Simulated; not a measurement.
# As, simple cubic: geometry optimisation

Level of theory: DFT, PBEsol, plane waves (420 eV) with PAW, scalar-relativistic. The PAW files were generated under PBE, with cores re-solved for the functional.

k-point mesh 12×12×12, Fermi-Dirac smearing 0.1 eV, no spin polarisation. Cell and atoms relax.

Starting structure:

```yaml
crystal:
  lattice:
    - [2.703744177, 0.0, 0.0]
    - [0.0, 2.703744177, 0.0]
    - [0.0, 0.0, 2.703744177]
  atoms:
    - { symbol: As, position: [0.0, 0.0, 0.0] }
hamiltonian:
  xc: pbesol
  pseudopotentials:
    kind: paw
    paw:
      As: "pseudopotentials/As.paw"
basis:
  ecutwfc: 420
  fft_grid_basis: typed
kpoints:
  mp_grid: { grid: [12, 12, 12], shift: [0, 0, 0] }
magnetization:
  spin_polarized: false
scf:
  occupations: { method: fermi_dirac, width: 0.1 }
relax:
  max_steps: 60
  f_tol: 0.01
  cell: {}
```

Task: What cell does the relaxation end in?

Result: Pm-3m with a = 2.692 Å; 19.51 Å³ per atom against 19.76 at the start (-1.3 %).

Task: How much energy does the relaxation gain?

Result: 0.9 meV per atom.

The PBEsol relaxation behind this took 2.3 s (wall time) on 2 threads (processor not recorded). The program was a development build.
